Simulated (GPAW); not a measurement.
# VAs (Pm-3m) in GPAW: single point with PBE

Aim: the single point of VAs with PBE.

Program: GPAW 26.7.0. These are calculated values, not measurements. Logs are shortened: lines on timing, memory, paths and dates and some standing lists are left out, and cuts for length are marked. The log counts tension as positive stress, the text compression.

## 1. The crystal as given

Symmetry: Pm-3m, No. 221, cubic system. Conventional cell: a = 3.068 Å, b = 3.068 Å, c = 3.068 Å, α = 90.00°, β = 90.00°, γ = 90.00°. V (site symmetry m-3m) is surrounded by 8 As at 2.66 Å. As (site symmetry m-3m) has 8 V at 2.66 Å as nearest neighbours.

The cell was built by a generator and needn't be a form met in nature.

## 2. Single point, PBE, collinear spin, ferromagnetic start

File VAs.cif:

```cif
data_VAs
_cell_length_a 3.06811000
_cell_length_b 3.06811000
_cell_length_c 3.06811000
_cell_angle_alpha 90.00000000
_cell_angle_beta 90.00000000
_cell_angle_gamma 90.00000000
_space_group_name_H-M_alt 'P1'
_space_group_name_Hall 'P 1'
_space_group_IT_number 1
loop_
_space_group_symop_operation_xyz
'x,y,z'
loop_
_atom_site_label
_atom_site_type_symbol
_atom_site_symmetry_multiplicity
_atom_site_Wyckoff_symbol
_atom_site_fract_x
_atom_site_fract_y
_atom_site_fract_z
_atom_site_occupancy
V1 V 1 a 0.0000000000 0.0000000000 0.0000000000 1
As1 As 1 a 0.5000000000 0.5000000000 0.5000000000 1
```

Potentials or basis: GPAW PAW data sets (gpaw-data 1.2.1), pw.

The run is started by

```sh
OMP_NUM_THREADS=1 gpaw run VAs.cif -p 'mode=PW(600),xc=PBE,kpts={size:(9,9,9),gamma:True},occupations={name:fermi-dirac,width:0.05},nbands=19,convergence={density:1e-05,energy:1e-05},maxiter=150,txt=gpaw.txt' --properties efsMm -w gs.gpw --modify 'atoms.set_initial_magnetic_moments([2.0, 0.0])'
```

The program printed:

```text
__  _  _
 | _ |_)|_||  |
 |__||  | ||/\| - 26.7.0

Input parameters:
  mode=PW(ecut=600.0),
  convergence={'density': 1e-05, 'energy': 1e-05},
  kpts=MonkhorstPack(size=[9, 9, 9], gamma=True),
  maxiter=150,
  nbands=19,
  occupations=Occupations(name='fermi-dirac', width=0.05),
  xc=XC(name='PBE')

Diagonalizing LCAO Hamiltonian
Converting LCAO to pw mode
   .-------.
  /|       |
 * |       |
 | |  As   |
 | .-------.
 |/       /
 V-------*

Atoms  # Å, Bohr magnetons
|   | symbol |        x |        y |        z |    initial magnetic moments |
|---|--------|----------|----------|----------|-----------------------------|
| 0 |      V | 0.000000 | 0.000000 | 0.000000 | ( 0.0000,  0.0000,  2.0000) |
| 1 |     As | 1.534055 | 1.534055 | 1.534055 | ( 0.0000,  0.0000,  0.0000) |

Unit cell  # Å
| periodic |        x |        y |        z |  lengths |    angles |
|----------|----------|----------|----------|----------|-----------|
|      yes | 3.068110 | 0.000000 | 0.000000 | 3.068110 | 90.000000 |
|      yes | 0.000000 | 3.068110 | 0.000000 | 3.068110 | 90.000000 |
|      yes | 0.000000 | 0.000000 | 3.068110 | 3.068110 | 90.000000 |

Number of symmetries: 48
Symmetry operations  # r_c * U_cc + t_c -> r_c
|    | kind |            matrix            |
|----|------|------------------------------|
|  0 |  E   |  1, 0, 0,  0, 1, 0,  0, 0, 1 |
|  1 |  σ   |  1, 0, 0,  0, 1, 0,  0, 0,-1 |
|  2 |  σ   |  1, 0, 0,  0, 0, 1,  0, 1, 0 |
|  3 |  C4  |  1, 0, 0,  0, 0, 1,  0,-1, 0 |
|  4 |  C4  |  1, 0, 0,  0, 0,-1,  0, 1, 0 |
|  5 |  σ   |  1, 0, 0,  0, 0,-1,  0,-1, 0 |
|  6 |  σ   |  1, 0, 0,  0,-1, 0,  0, 0, 1 |
|  7 |  C2  |  1, 0, 0,  0,-1, 0,  0, 0,-1 |
|  8 |  σ   |  0, 1, 0,  1, 0, 0,  0, 0, 1 |
|  9 |  C2  |  0, 1, 0,  1, 0, 0,  0, 0,-1 |
| 10 |  C3  |  0, 1, 0,  0, 0, 1,  1, 0, 0 |
| 11 |  S6  |  0, 1, 0,  0, 0, 1, -1, 0, 0 |
| 12 |  S6  |  0, 1, 0,  0, 0,-1,  1, 0, 0 |
| 13 |  C3  |  0, 1, 0,  0, 0,-1, -1, 0, 0 |
| 14 |  C4  |  0, 1, 0, -1, 0, 0,  0, 0, 1 |
| 15 |  S4  |  0, 1, 0, -1, 0, 0,  0, 0,-1 |
| 16 |  C3  |  0, 0, 1,  1, 0, 0,  0, 1, 0 |
| 17 |  S6  |  0, 0, 1,  1, 0, 0,  0,-1, 0 |
| 18 |  σ   |  0, 0, 1,  0, 1, 0,  1, 0, 0 |
| 19 |  C4  |  0, 0, 1,  0, 1, 0, -1, 0, 0 |
| 20 |  C2  |  0, 0, 1,  0,-1, 0,  1, 0, 0 |
| 21 |  S4  |  0, 0, 1,  0,-1, 0, -1, 0, 0 |
| 22 |  S6  |  0, 0, 1, -1, 0, 0,  0, 1, 0 |
| 23 |  C3  |  0, 0, 1, -1, 0, 0,  0,-1, 0 |
| 24 |  S6  |  0, 0,-1,  1, 0, 0,  0, 1, 0 |
| 25 |  C3  |  0, 0,-1,  1, 0, 0,  0,-1, 0 |
| 26 |  C4  |  0, 0,-1,  0, 1, 0,  1, 0, 0 |
| 27 |  σ   |  0, 0,-1,  0, 1, 0, -1, 0, 0 |
| 28 |  S4  |  0, 0,-1,  0,-1, 0,  1, 0, 0 |
| 29 |  C2  |  0, 0,-1,  0,-1, 0, -1, 0, 0 |
| 30 |  C3  |  0, 0,-1, -1, 0, 0,  0, 1, 0 |
| 31 |  S6  |  0, 0,-1, -1, 0, 0,  0,-1, 0 |
| 32 |  C4  |  0,-1, 0,  1, 0, 0,  0, 0, 1 |
| 33 |  S4  |  0,-1, 0,  1, 0, 0,  0, 0,-1 |
| 34 |  S6  |  0,-1, 0,  0, 0, 1,  1, 0, 0 |
| 35 |  C3  |  0,-1, 0,  0, 0, 1, -1, 0, 0 |
| 36 |  C3  |  0,-1, 0,  0, 0,-1,  1, 0, 0 |
| 37 |  S6  |  0,-1, 0,  0, 0,-1, -1, 0, 0 |
| 38 |  σ   |  0,-1, 0, -1, 0, 0,  0, 0, 1 |
| 39 |  C2  |  0,-1, 0, -1, 0, 0,  0, 0,-1 |
| 40 |  σ   | -1, 0, 0,  0, 1, 0,  0, 0, 1 |
| 41 |  C2  | -1, 0, 0,  0, 1, 0,  0, 0,-1 |
| 42 |  C2  | -1, 0, 0,  0, 0, 1,  0, 1, 0 |
| 43 |  S4  | -1, 0, 0,  0, 0, 1,  0,-1, 0 |
| 44 |  S4  | -1, 0, 0,  0, 0,-1,  0, 1, 0 |
| 45 |  C2  | -1, 0, 0,  0, 0,-1,  0,-1, 0 |
| 46 |  C2  | -1, 0, 0,  0,-1, 0,  0, 0, 1 |
| 47 |  i   | -1, 0, 0,  0,-1, 0,  0, 0,-1 |

BZ-sampling:
  Number of BZ points: 729
  Number of IBZ points: 35

  Monkhorst-Pack size: [9, 9, 9]
  Monkhorst-Pack shift: [0, 0, 0]

K-points  # in reciprocal-cell coordinates
|     |                                coordinates |     weight |
|-----|--------------------------------------------|------------|
|   0 | (  0.00000000,   0.00000000,   0.00000000) | 0.00137174 |
|   1 | (  0.11111111,   0.00000000,   0.00000000) | 0.00823045 |
|   2 | (  0.11111111,   0.11111111,   0.00000000) | 0.01646091 |
|   3 | (  0.11111111,   0.11111111,   0.11111111) | 0.01097394 |
|   4 | (  0.22222222,   0.00000000,   0.00000000) | 0.00823045 |
|   5 | (  0.22222222,   0.11111111,   0.00000000) | 0.03292181 |
|   6 | (  0.22222222,   0.11111111,   0.11111111) | 0.03292181 |
|   7 | (  0.22222222,   0.22222222,   0.00000000) | 0.01646091 |
|   8 | (  0.22222222,   0.22222222,   0.11111111) | 0.03292181 |
|   9 | (  0.22222222,   0.22222222,   0.22222222) | 0.01097394 |
| ... |                                            |            |
|  34 | (  0.44444444,   0.44444444,   0.44444444) | 0.01097394 |

Plane wave coefficients: 977
Cutoff: 600.0 eV

Spin-components: 2 (collinear spins)
Bands:           19
Projectors:      11
Spin-degeneracy: 1
Datatype:        complex128

Parallelization:
  kpt:    1
  domain: 1
  band:   1

Density:
  Valence electrons: 18.0
  Components: 2
  Grid points: [18 18 18]
  Charge: 0.0  # |e|

Potential:
  Grid points: [18 18 18]

species:
  V:
    name:    Vanadium
    Z:       23.0
    valence: 13
    core:    10
    charge:  0.0  # [|e|]
    compensation charges:
      type: gauss
      rc: 0.37  # [Å]
      lmax: 2
    cutoffs:
      filter: 2.14  # [Å]
      core: 0.96  # [Å]
    projectors
    | kind |    occ | energy [eV] | rcut [Å] |
    |------|--------|-------------|----------|
    |   3s |  2.000 |     -70.222 |    1.254 |
    |   4s |  2.000 |      -4.702 |    1.254 |
    |   3p |  6.000 |     -44.043 |    1.281 |
    |   4p |  0.000 |      -1.444 |    1.281 |
    |   3d |  3.000 |      -5.164 |    1.169 |
    |    d |        |      22.047 |    1.169 |

    Using partial waves for V as LCAO basis

  As:
    name:    Arsenic
    Z:       33.0
    valence: 5
    core:    28
    charge:  0.0  # [|e|]
    compensation charges:
      type: gauss
      rc: 0.33  # [Å]
      lmax: 2
    cutoffs:
      filter: 1.87  # [Å]
      core: 2.96  # [Å]
    projectors
    | kind |    occ | energy [eV] | rcut [Å] |
    |------|--------|-------------|----------|
    |   4s |  2.000 |     -14.487 |    1.058 |
    |   4p |  3.000 |      -5.196 |    1.058 |
    |    s |        |      12.725 |    1.058 |
    |    p |        |      22.016 |    1.058 |
    |    d |        |       0.000 |    1.058 |

    Using partial waves for As as LCAO basis

Reference energy: -87323.469162  # eV

eigensolver:
  PPCG
  Converge bands: occupied
  niter=2

density mixing:
  MSR1-Mixer
  Pratt-step length: 0.05
  Maximum mixing coefficient: 0.75
  Old densities: 10
  SVD Regularization: 0.005
  Good broyden scale: 1.0
  Trust region scale: 1.0
  Backstep threshold: 4.0
  History deletion threshold: 6.0
  Fourier metric: weight=20.0, sigma=0.015

occupation numbers:
  Fermi-Dirac:
    width: 0.0500  # eV

poisson solver:
  ecut: 4800.0  # eV

xc functional:
  name: PBE with 2 nearest neighbor stencil

convergence criteria:
- Maximum integral of absolute [dens]ity change: 1e-05 electrons / valence electron
- Maximum [total energy] change in last 3 cyles: 1e-05 eV / valence electron
- Maximum integral of absolute [eigenst]ate change: 4e-08 eV^2 / valence electron
maximum number of iterations: 150

SCF iterations
|iter     | |      energy | eigst |  dens |  magmom |
|---------|-|-------------|-------|-------|---------|
|iter:   1| |  -13.363474 | +0.39 |       |  +2.0039|
|iter:   2| |  -13.364820 | -2.44 | -1.16 |  +1.9649|
|iter:   3| |  -13.457929 | -2.46 | -1.18 |  +1.3054|
|iter:   4| |  -13.574276 | -2.11 | -1.39 |  +0.9932|
|iter:   5| |  -13.526511 | -2.45 | -1.35 |  +0.7082|
|iter:   6| |  -13.556416 | -3.06 | -1.59 |  +0.1211|
|iter:   7| |  -13.560268 | -3.37 | -1.92 |  +0.3350|
|iter:   8| |  -13.563495 | -4.23 | -2.03 |  +0.2563|
|iter:   9| |  -13.564635 | -4.31 | -2.46 |  +0.1648|
|iter:  10| |  -13.564772 | -5.34 | -2.90 |  +0.1365|
|iter:  11| |  -13.564955 | -4.63 | -3.03 |  +0.0758|
|iter:  12| |  -13.564991 | -5.24 | -3.46 |  +0.0468|
|iter:  13| |  -13.565001c| -5.85 | -3.71 |  +0.0299|
|iter:  14| |  -13.565005c| -6.15 | -3.87 |  +0.0168|
|iter:  15| |  -13.565007c| -6.05 | -4.09 |  +0.0015|
|iter:  16| |  -13.565008c| -7.76c| -4.79 |  -0.0006|
|iter:  17| |  -13.565008c| -7.97c| -5.26c|  +0.0009|

Converged in 17 steps
Energy contributions relative to reference atoms: (reference = -87323.469162)

Energy contributions:
  Kinetic:          10.316691
  Coulomb:          -8.678100
  Zero:              0.122778
  External:          0.000000
  Xc:              -15.316146
  Entropy:          -0.020460
  Spinorbit:         0.000000
  ----------------------------
  Free energy:     -13.575238
  Extrapolated:    -13.565008

dipole moment: (-7.344566, -7.344566, -7.344566)  # |e|*Ang

Total magnetic moment: (0.000000, 0.000000, 0.000904)

Local magnetic moments
|        x |        y |         z |
|----------|----------|-----------|
| 0.000000 | 0.000000 |  0.000828 |  # V    0
| 0.000000 | 0.000000 | -0.000057 |  # As   1

Fermi level: 10.685
Eigenvalues  # (at kpt = [0.000, 0.000, 0.000])
| band index |      eig [eV] | occ [0-1] |      eig [eV] | occ [0-1] |
|------------|---------------|-----------|---------------|-----------|
|          0 |       -53.689 |     1.000 |       -53.689 |     1.000 |
|          1 |       -27.511 |     1.000 |       -27.510 |     1.000 |
|          2 |       -27.511 |     1.000 |       -27.510 |     1.000 |
|          3 |       -27.511 |     1.000 |       -27.510 |     1.000 |
|          4 |        -3.661 |     1.000 |        -3.661 |     1.000 |
|          5 |         8.628 |     1.000 |         8.629 |     1.000 |
|          6 |         8.628 |     1.000 |         8.629 |     1.000 |
|          7 |        11.404 |     0.000 |        11.404 |     0.000 |
|          8 |        11.404 |     0.000 |        11.404 |     0.000 |
|          9 |        11.404 |     0.000 |        11.404 |     0.000 |
|         10 |        11.590 |     0.000 |        11.591 |     0.000 |
|         11 |        11.590 |     0.000 |        11.591 |     0.000 |
|         12 |        11.590 |     0.000 |        11.591 |     0.000 |
|         13 |        17.114 |     0.000 |        17.115 |     0.000 |
|         14 |        19.733 |     0.000 |        19.734 |     0.000 |
|        ... |               |           |               |           |
|         18 |        30.453 |     0.000 |        30.025 |     0.000 |

No gap
No difference between direct/indirect transitions

Forces  # eV/Ang
|       x |       y |       z |
|---------|---------|---------|
| 0.00000 | 0.00000 | 0.00000 |  # V    0
| 0.00000 | 0.00000 | 0.00000 |  # As   1

Stress tensor  # eV/Ang^3
|         x |         y |         z |
|-----------|-----------|-----------|
| -0.005750 | -0.000000 |  0.000000 |
| -0.000000 | -0.005750 |  0.000000 |
|  0.000000 |  0.000000 | -0.005750 |

# Writing to gs.gpw (mode='')
```

It took 39 s on 1 thread of Arm Neoverse V2, shared host; peak memory 0.16 GiB.

Results:

```yaml
Free_energy: -13.5752 eV
Pressure: 0.9 GPa
Band_gap_on_the_k_mesh: none (metal or under the smearing width)
Net_moment: 0.00 μB per cell
```
